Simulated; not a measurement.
Two states of CoP

```
CELL_PARAMETERS angstrom
5.00050 2.50025 2.50025
2.50025 5.00050 2.50025
2.50025 2.50025 5.00050
ATOMIC_POSITIONS crystal
Co 0.00000 0.00000 0.00000
Co 0.50000 0.50000 0.50000
P 0.25000 0.25000 0.25000
P 0.75000 0.75000 0.75000
```

Level: PBE; 420 eV; 6×6×6 Γ-centred mesh; fermi-dirac occupations (width 0.1 eV); the program, fixed geometry.

State A: Co1 up, Co2 up (collinear spin). State B: no moments (no spin polarisation).

Problem. Which state is lower, and how do they differ?

Solution. State A is lower by 11.6 meV an atom at zero smearing.

```csv
state,free energy (meV/atom),largest moment in a small sphere (μB),net moment (μB/cell),gap on mesh (eV),pressure (GPa),largest force (eV/Å)
A,0.0,1.02,2.07,metal,-21.0,0.00
B,11.2,0.00,0.00,metal,-23.2,0.00
```

Origin: a known structure type with other elements, at an estimated volume, so it need not be a known compound. Caveats: the k mesh is coarse if the cell is a metal; atoms or cell far from equilibrium.

Run times: of two timed runs behind this (inputs of 4 atoms), the shorter needed 35 s of wall time and the longer 52 s, on one thread (processor not recorded). The program was a development build.
